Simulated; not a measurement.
**WO2, rutile type: from the start to rest**

Aim: in WO2, rutile type, a known structure type filled with other elements, at an estimated volume, relax the atoms in a fixed cell, then read levels, charges and fields where it ends.

Program: an electronic-structure code. Level of theory: DFT, PBE, with U_eff = 2.72 eV on W d, collinear spin, plane waves, PAW. These are calculated values, not measurements.

**1. The system as given**

Symmetry: P4_2/mnm, No. 136, tetragonal system. The conventional cell has a = 4.801 Å, b = 4.801 Å, c = 3.156 Å, α = 90.00°, β = 90.00°, γ = 90.00°. W (site symmetry mmm) has 6 O at 2.06 Å as nearest neighbours. Around O (site symmetry m2m) lie 3 W at 2.06 Å.

Structure file:

```
W O
1.0
     4.80092    0.00000    0.00000
     0.00000    4.80092    0.00000
     0.00000    0.00000    3.15589
W O
2 4
Direct
  0.00000 0.00000 0.00000
  0.50000 0.50000 0.50000
  0.30400 0.30400 0.00000
  0.69600 0.69600 0.00000
  0.80400 0.19600 0.50000
  0.19600 0.80400 0.50000
```

It starts from an earlier solution of the starting cell (checkpoint.read).

**2. Relaxing**

The input, input.yaml:

```yaml
crystal:
  lattice:
    - [4.80091748, 0.0, 0.0]
    - [0.0, 4.80091748, 0.0]
    - [0.0, 0.0, 3.15589116]
  atoms:
    - { symbol: W, position: [0.0, 0.0, 0.0], spin: 2.0 }
    - { symbol: W, position: [0.5, 0.5, 0.5], spin: 2.0 }
    - { symbol: O, position: [0.304, 0.304, 0.0] }
    - { symbol: O, position: [0.696, 0.696, 0.0] }
    - { symbol: O, position: [0.804, 0.196, 0.5] }
    - { symbol: O, position: [0.196, 0.804, 0.5] }
kpoints:
  mp_grid: { grid: [5, 5, 7], shift: [0, 0, 0] }
magnetization:
  spin_polarized: true
scf:
  occupations: { method: fermi_dirac, width: 0.0254 }
  lower_state_search: "off"
hamiltonian:
  pseudopotentials: { kind: paw }
  xc: pbe
  hubbard:
    projectors: all-electron-ortho-atomic
    sites: [{ species: W, l: d, u_eff: 2.72 }]
basis:
  ecutwfc: 420
  fft_grid_basis: typed
relax:
  max_steps: 80
  f_tol: 0.03
output:
  forces: true
  stress: true
  eigenvalues: true
  bader: true
  populations: true
  elf: true
  write_potential: true
  volumetric_format: npy
  dos:
    e_range: [-12, 8]
    de: 0.05
    projected: { site_lists: { O: [O], W: [W] } }
  write_density: true
checkpoint:
  read: saved_state
```

Launch:

```sh
$ dft run input.yaml --threads 2 --pin off --max-ram 4096MiB --backend cpu --events-out ev --progress --plain --runs-dir out
```

Q: Predict the outcome of this session. Wanted: moves; energy gained; largest move; pressure left in the fixed cell; character; gap of spin down; Bader charges; net moment; largest moment.

**Answer**, as computed:

```
                                                 quantity                       value
                                                    moves                           3
                                            energy gained                2.3 meV/atom
                                             largest move                  0.02 Å (O)
                     space group (0.01 Å), before / after         P4_2/mnm / P4_2/mnm
                          pressure left in the fixed cell                    -2.9 GPa
                                                character                  half-metal
density of states, mean within 0.25 eV of the Fermi level        0.78 per eV per cell
                                         gap of spin down                     3.78 eV
                                            Bader charges          W +2.39, O -1.20 e
                                               net moment            4.00 μB per cell
                                           largest moment  1.83 μB on W (Bader basin)
```

In the fixed cell the largest move of an atom is 0.02 Å; the energy fell by 2.3 meV per atom. The fixed cell still holds a mean pressure of -2.9 GPa, from stresses of opposite sign along its axes, so its shape would change if let free. The run held to 16 symmetry operations, so a lower structure without them is not ruled out. It is a half-metal: only one spin has states at the Fermi level; within 0.25 eV of the Fermi level the density of states averages 0.78 per eV per cell, mostly W d (67 %) and O p (30 %). The moments, up to 1.83 μB on W, are parallel: the net moment is 4.00 μB per cell against 4.36 μB of absolute spin density. W loses most charge (+2.39 e on average) and O gains most (-1.20 e).

Caveats: one start, so the state may not be the lowest; the SCF threshold is loose for a stress.

Cost: the run behind this (6 atoms in its input) took 43 s (wall time) on 2 threads (processor not recorded). The program was a development build.
